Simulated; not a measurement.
GdSn3 in the AuCu3-type structure

The computed numbers are results of PBE, scalar-relativistic (collinear spin) in a plane-wave PAW code at 420 eV, Γ-centred 8×8×4 mesh, 0.05 eV Gaussian smearing; PAW files: the program's generated set soft_2.

```xyz
8
Lattice="4.7323 0.0000 0.0000 0.0000 4.7323 0.0000 0.0000 0.0000 9.4647" Properties=species:S:1:pos:R:3 pbc="T T T"
Gd    0.0000    0.0000    0.0000
Sn    0.0000    2.3662    2.3662
Sn    2.3662    2.3662    0.0000
Sn    2.3662    0.0000    2.3662
Gd    0.0000    0.0000    4.7323
Sn    0.0000    2.3662    7.0985
Sn    2.3662    2.3662    4.7323
Sn    2.3662    0.0000    7.0985
```

The compound is reported in the structure type of the start.

Magnetic state: antiferromagnetic, site spin moments Gd 6.93, -6.93 μB.

The cell above was scaled in volume, and shape and atoms were relaxed at each volume within its symmetry. Energies are counted from the cell above.

The cell is relaxed to zero pressure at this level.

```json
{"V (Å³/atom)": "25.038", "ΔE (meV/atom)": "15.47", "P from the stress (GPa)": "3.58"}
{"V (Å³/atom)": "25.436", "ΔE (meV/atom)": "7.96", "P from the stress (GPa)": "2.49"}
{"V (Å³/atom)": "25.965", "ΔE (meV/atom)": "1.93", "P from the stress (GPa)": "1.18"}
{"V (Å³/atom)": "26.495", "ΔE (meV/atom)": "0.00", "P from the stress (GPa)": "0.02"}
{"V (Å³/atom)": "27.025", "ΔE (meV/atom)": "1.68", "P from the stress (GPa)": "-1.01"}
{"V (Å³/atom)": "27.555", "ΔE (meV/atom)": "6.55", "P from the stress (GPa)": "-1.93"}
{"V (Å³/atom)": "28.350", "ΔE (meV/atom)": "19.23", "P from the stress (GPa)": "-3.15"}
{"V (Å³/atom)": "29.145", "ΔE (meV/atom)": "37.52", "P from the stress (GPa)": "-4.20"}
```

Q: Do the energies and the pressures agree? Compare −ΔE/ΔV between neighbouring points (1 meV/Å³ = 0.1602 GPa) with the mean of their pressures.

A: 
```
interval (Å³/atom)  −ΔE/ΔV (GPa)  mean P (GPa)
    25.04 to 25.44           3.0           3.0
    25.44 to 25.97           1.8           1.8
    25.97 to 26.50           0.6           0.6
    26.50 to 27.03          -0.5          -0.5
    27.03 to 27.56          -1.5          -1.5
    27.56 to 28.35          -2.6          -2.5
    28.35 to 29.14          -3.7          -3.7
```
They differ by 0.02 GPa at most.

Q: What do the two routes give for V0, B0 and B0′?

A: A third-order Birch–Murnaghan fit of the energies: V0 = 26.51 Å³/atom, B0 = 55 GPa, B0′ = 4.6. A polynomial of P in ln V, with B = −dP/d ln V at P = 0: V0 = 26.51 Å³/atom, B0 = 55 GPa, B0′ = 4.8.

B0·V0 = 54.7 GPa × 26.51 Å³ = 9.05 eV/atom sets the scale: near the minimum ΔE ≈ ½ B0 V0 x², with x = V/V0 − 1, and a pressure of 0.5 GPa squeezes the volume by about 1 %. At the ends of the curve: x = −5.5 % predicts 13.9 meV/atom and the run gives 15.5; x = +9.9 % predicts 44.8 meV/atom and the run gives 37.5. The curve is steeper than the parabola on the compressed side and flatter on the expanded side: the bulk modulus rises with pressure.

Without a U the 4f levels of Gd lie too near the Fermi level, so their share of the states there, and what hangs on it, is overstated. Scalar-relativistic only: spin–orbit splittings of the heavy atoms' levels are missing. The run wasn't fully tested for a lower electronic state. Site moments are of spin, integrated over atomic spheres. The run is a metal.

GdSn3 comes out as a fairly soft metal, with a bulk modulus of 55 GPa from both routes. Their agreement shows that energies and stresses are numerically consistent, but it doesn't test how well the functional describes the bonding. The softness fits large atoms held together by diffuse Sn 5p states mixed with Gd 5d, while the compact 4f shell contributes little directly to cohesion. On compression, Pauli repulsion and the kinetic energy of the valence electrons rise quickly; on expansion, orbital overlap weakens and the restoring force grows more and more slowly, which accounts for the asymmetry of the curve.

The spin moments of 6.93 μB match the half-filled 4f shell of trivalent Gd, so the magnetism is essentially local. Coupling between the sites probably runs through the conduction electrons, as is usual in rare-earth intermetallics with well-separated 4f shells. With only one spin arrangement computed, the results establish neither the magnetic ground state nor the strength of the exchange.

Time and hardware: 8 of the runs behind this (inputs of 8 atoms) took 69 s to 4.7 min of wall time each (median 79 s), on 2 threads of Arm Neoverse V2. Launch command: `dft run input.yaml --threads 2 --pin off --max-ram 2662MiB --backend cpu --events-out ev --progress --plain --runs-dir out`. The hosts were shared with other jobs. The program was a development build.
